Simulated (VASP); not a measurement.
A run of VASP 6.6.1 is set up as follows.

Contents of INCAR:

```
  PREC = Accurate
  ENCUT = 520
  EDIFF = 1E-6
  ISMEAR = 1
  SIGMA = 0.1
  LREAL = F
  LASPH = T
  NELM = 80
  ALGO = Fast
  ISIF = 2
  LWAVE = F
  LCHARG = T
  GGA = PE
  LVHAR = T
  NBANDS = 78
  KPAR = 4
```

Contents of KPOINTS:

```
Automatic mesh
0
Gamma
  15 15 3
```

The input POSCAR:

```
Y
1.0
    3.6447193500      0.0000000000      0.0000000000
   -1.8223596800      3.1564196000      0.0000000000
    0.0000000000      0.0000000000     34.1388712900
Y
12
Direct
    0.0000000000      0.0000000000      0.0000000000
    0.3333330000      0.6666670000      0.0833333300
    0.0000000000      0.0000000000      0.1666666700
    0.3333330000      0.6666670000      0.2500000000
    0.6666670000      0.3333330000      0.3333333300
    0.0000000000      0.0000000000      0.4166666700
    0.6666670000      0.3333330000      0.5000000000
    0.0000000000      0.0000000000      0.5833333300
    0.3333330000      0.6666670000      0.6666666700
    0.6666670000      0.3333330000      0.7500000000
    0.3333330000      0.6666670000      0.8333333300
    0.6666670000      0.3333330000      0.9166666700
```

Potentials or basis: VASP PAW PBE potentials, release 64 (Y_sv).

Run with:

```sh
$ cat potpaw_PBE.64/Y_sv/POTCAR > POTCAR
$ mpirun -np 4 vasp_std > vasp.out
```

(1) Estimate the band gap on the k mesh.

(2) What does it give for the largest force?

Answers

(1) none (metal or under the smearing width).

(2) 0.074 eV/Å.

Run time: the PBE single point behind this (12 atoms in its input) took 38 min (wall time) on 4 MPI ranks of Intel Xeon Platinum 8488C (Sapphire Rapids). The host was shared with other jobs, which can slow a run.
